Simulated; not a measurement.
Theory: DFT PBE, scalar-relativistic, plane waves, PAW. All cells share a 420 eV cutoff and Γ-centred k meshes spaced at most about 0.3 Å⁻¹ (about 0.25 or finer for metals, 2π included). No spin polarisation.

These are static total energies at zero pressure.

Two relaxed structures of Mo₂W₃:

A.

```cif
data_structure
_symmetry_space_group_name_H-M 'I4/mmm'
_symmetry_Int_Tables_number 139
_cell_length_a 3.1732
_cell_length_b 3.1732
_cell_length_c 15.8891
_cell_angle_alpha 90.000
_cell_angle_beta 90.000
_cell_angle_gamma 90.000
_cell_volume 159.99
loop_
_atom_site_label
_atom_site_type_symbol
_atom_site_symmetry_multiplicity
_atom_site_Wyckoff_symbol
_atom_site_fract_x
_atom_site_fract_y
_atom_site_fract_z
_atom_site_occupancy
Mo1 Mo 4 e 0.00000 0.00000 0.20030 1
W1 W 2 a 0.00000 0.00000 0.00000 1
W2 W 4 e 0.00000 0.00000 0.39937 1
```

B.

```cif
data_structure
_symmetry_space_group_name_H-M 'I4/mmm'
_symmetry_Int_Tables_number 139
_cell_length_a 3.1732
_cell_length_b 3.1732
_cell_length_c 15.8828
_cell_angle_alpha 90.000
_cell_angle_beta 90.000
_cell_angle_gamma 90.000
_cell_volume 159.93
loop_
_atom_site_label
_atom_site_type_symbol
_atom_site_symmetry_multiplicity
_atom_site_Wyckoff_symbol
_atom_site_fract_x
_atom_site_fract_y
_atom_site_fract_z
_atom_site_occupancy
Mo1 Mo 4 e 0.00000 0.00000 0.40025 1
W1 W 4 e 0.00000 0.00000 0.19981 1
W2 W 2 a 0.00000 0.00000 0.00000 1
```

Question: Which placement of the atoms is lower in energy, and by how much?

Answer: They are level within the accuracy (5 meV/atom apart, with B the lower in these runs). The two share one framework of sites and differ in which element sits where. A has Mo and W ordered on bcc sites, space group I4/mmm (No. 139), 16.0 Å³/atom and no gap on its mesh; B has Mo and W ordered on bcc sites, space group I4/mmm (No. 139), 16.0 Å³/atom and no gap. Counting all near atoms (those within 1.25 times the shortest distance at each site; a plus sign parts nearer from farther groups), A and B both have Mo 8+6, W 8+6. Both come from invented guesses.

The k mesh leaves some 4 meV/atom of noise in the energy of each metallic cell. These runs have no spin–orbit coupling, which can matter for W. Cells relaxed within their symmetry can be saddle points.
